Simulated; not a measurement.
An input:

```yaml
crystal:
  lattice:
    - [0.0, 2.3774557369, 2.3774557369]
    - [2.3774557369, 0.0, 2.3774557369]
    - [2.3774557369, 2.3774557369, 0.0]
  atoms:
    - { symbol: Ce, position: [0.0, 0.0, 0.0] }
hamiltonian:
  xc: pbe
  pseudopotentials:
    kind: paw
    paw:
      Ce: "pseudopotentials/Ce.paw"
basis:
  ecutwfc: 420
  fft_grid_basis: typed
kpoints:
  mp_grid: { grid: [15, 15, 15], shift: [0, 0, 0] }
magnetization:
  spin_polarized: false
scf:
  occupations: { method: fermi_dirac, width: 0.1 }
output:
  stress: true
```

and its output:

```
band count auto-derived: 16 (N_el = 12.0; filled up to band 6; 10 by the electrons, moments and atoms)
Engine: dft, aarch64-unknown-linux-gnu
Pseudopotentials: kind: paw
Pseudopotential: Ce, paw, valence charge 12, recommended cutoff 420 eV (normal) 
Functional definition: PBE
  parameter kappa = 0.804
  parameter beta = 0.06672455060314922
  exchange = pbe_x(kappa = kappa, mu = beta*pi^2/3)
  correlation = pbe_c(beta = beta)
Crystal: 1 atoms, lattice volume = 26.876 Å³
Basis set: ecut = 420 eV, 531 PW (Γ)
Bands: 16, of which v1, the nominal top of the filled ones, is band 6 counted from 1 (5 counted from 0)
Symmetry: 48 space group operations
Space group: Fm-3m (ITA 225), of the structure as read, at distance tolerance 3.0e-5 Å
k-points: 120 of 3375
Non-local potential: Ce, projectors of the file, l = 0: 3, l = 1: 2, l = 2: 2, l = 3: 3
PAW form: soft (Blöchl's): semilocal exchange-correlation on the pseudo side does not see the compensation charge
PAW one-centre angular grid: Ce, 590 points (default); XC on 64 Gauss nodes
Initial density: superposition of atomic densities (neutral atoms: chi_scale 0, normalization atom), corrected by the library's trained network
Initial wavefunctions: pseudopotential atomic-orbital guess
Functional: x = pbe(κ = 0.804, μ = 0.2195149727645171), c = pbe(β = 0.06672455060314922)
SCF iter   1: F=—  HF=-6575.632466 eV  |F-HF|=—  |Δ(HF+E_count)|=         —  Δρ=7.89e-3  dr2=8.65e-3  ethr=1.77e-3  ⟨swp⟩=5.5  Hψ=10667  notcnv=0
SCF iter   2: F=—  HF=-6575.636427 eV  |F-HF|=—  |Δ(HF+E_count)|=   3.96e-3  Δρ=4.89e-3  dr2=3.72e-3  ethr=7.21e-5  ⟨swp⟩=1.0  Hψ=2880  notcnv=0
SCF iter   3: F=—  HF=-6575.638098 eV  |F-HF|=—  |Δ(HF+E_count)|=   1.67e-3  Δρ=4.55e-4  dr2=5.69e-5  ethr=3.10e-5  ⟨swp⟩=1.0  Hψ=1930  notcnv=0
SCF iter   4: F=—  HF=-6575.638092 eV  |F-HF|=—  |Δ(HF+E_count)|=   5.10e-6  Δρ=3.60e-5  dr2=1.74e-7  ethr=4.74e-7  ⟨swp⟩=2.2  Hψ=2292  notcnv=0
SCF iter   5: F=—  HF=-6575.638092 eV  |F-HF|=—  |Δ(HF+E_count)|=   2.52e-7  Δρ=2.34e-5  dr2=1.07e-7  ethr=1.45e-9  ⟨swp⟩=2.0  Hψ=3219  notcnv=0
SCF iter   6: F=-6575.638092 eV  HF=-6575.638092 eV  |F-HF|=2.16e-8  |Δ(HF+E_count)|=   2.37e-9  Δρ=1.04e-5  dr2=2.57e-8  ethr=8.33e-10  ⟨swp⟩=4.1  Hψ=4964  notcnv=0
SCF 1 converged in 6 iterations: F = -6575.638092 eV  dr2 = 2.57e-8
SCF converged after 6 iterations
Free energy (F): -6575.638092 eV
Harris-Foulkes:  -6575.638092 eV  (|F-HF|=2.16e-8)
Internal energy: -6575.539680 eV  (E = F + TS)
E sigma→0 (E₀):  -6575.588886 eV
Entropy (-TS):   -0.098412 eV (-98.412 meV/atom)
Fermi energy:    16.102437 eV
--- Per-component energies (eV) ---
  E_band       = 18.040408
  E_kinetic    = 373.625963
  E_local      = -310.681478  (includes V_loc(G=0)·N_el)
  E_nonlocal   = -40.991247
  E_hartree    = 105.001163
  E_xc         = -224.091179
  E_vxc        = -249.131473  (∫ρ·V_xc dr)
  E_paw        = -5478.706484  (= ΣΔE_a)
  E_vpaw       = 35.213698  (= ΣTr[D̂ρ^β])
  E_aug_tail   = 0.000000  (compensation charges beyond the density's cutoff)
  E_ewald      = -999.696418
  E_smearing   = -0.098412  (= −TS)
  E_closure    = -0.000000  (closes the sum)
  Σ components = -6575.638092   (vs F -6575.638092, Δ=0.00e0)
--- Stress (GPa, compression-positive) ---
       -0.073037       0.000000      -0.000000
       -0.000000      -0.073037      -0.000000
        0.000000       0.000000      -0.073037
  P = ⅓ Tr σ = -0.0730 GPa (-0.730 kbar)
```

With an open f shell the SCF can settle in more than one state.

Cost: the PBE equation of state behind this took 1.2 s of wall time on 4 threads (processor not recorded). The program was a development build.
